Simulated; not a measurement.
Computed with DFT PBE, scalar-relativistic, plane waves, PAW. All cells share a 420 eV cutoff and Γ-centred k meshes spaced at most about 0.3 Å⁻¹ (about 0.25 or finer for metals, 2π included). No spin polarisation.

These are static total energies at zero pressure.

Two relaxed structures of TePbS4:

A. Space group P-3m1 (No. 164), trigonal, a = 3.847 Å, c = 13.367 Å. Te has 6 S at 2.70 Å; around Pb lie 6 S at 2.71 Å; around S on its first site lie 3 Pb at 2.71 Å; S on its second site is surrounded by 3 Te at 2.70 Å.

B. Space group C2/m (No. 12), monoclinic, a = 14.557 Å, b = 3.855 Å, c = 6.610 Å, β = 115.3°. Around Te lie 6 S at 2.69–2.70 Å; Pb is surrounded by 6 S at 2.72–2.74 Å; around S on its first site lie 1 Te at 2.69 Å and 2 Pb at 2.72 Å; S on its second site is surrounded by 2 Te at 2.70 Å and 1 Pb at 2.74 Å.

Question: Which arrangement of the elements on these sites is preferred, and by what margin?

Answer: A is lower, by 9 meV/atom. The two share one framework of sites and differ in which element sits where. A has space group P-3m1 (No. 164), 28.6 Å³/atom and a gap of 0.20 eV on its mesh; B has space group C2/m (No. 12), 27.9 Å³/atom and no gap. Counting S atoms around Pb and Te (those within 1.25 times the shortest such distance or 1.15 times the sum of covalent radii), A and B both have Te 6, Pb 6. Even the lower one lies +0.06 eV/atom against the reference forms of the elements (uncorrected), so neither is stable at this level. Both come from invented guesses.

For metals, differences of a few meV/atom aren't resolved. No dispersion correction is applied, so the spacing and binding between layers, chains or molecules are poorly described (P-3m1, C2/m), and this can change margins and order among such cells. These runs have no spin–orbit coupling, which can matter for Pb and Te. Kohn–Sham gaps at this level usually fall short of measured ones. The missing spin–orbit coupling can work the other way here. The zero gap of C2/m may come from the functional, which often closes small gaps. Cells relaxed within their symmetry can be saddle points.
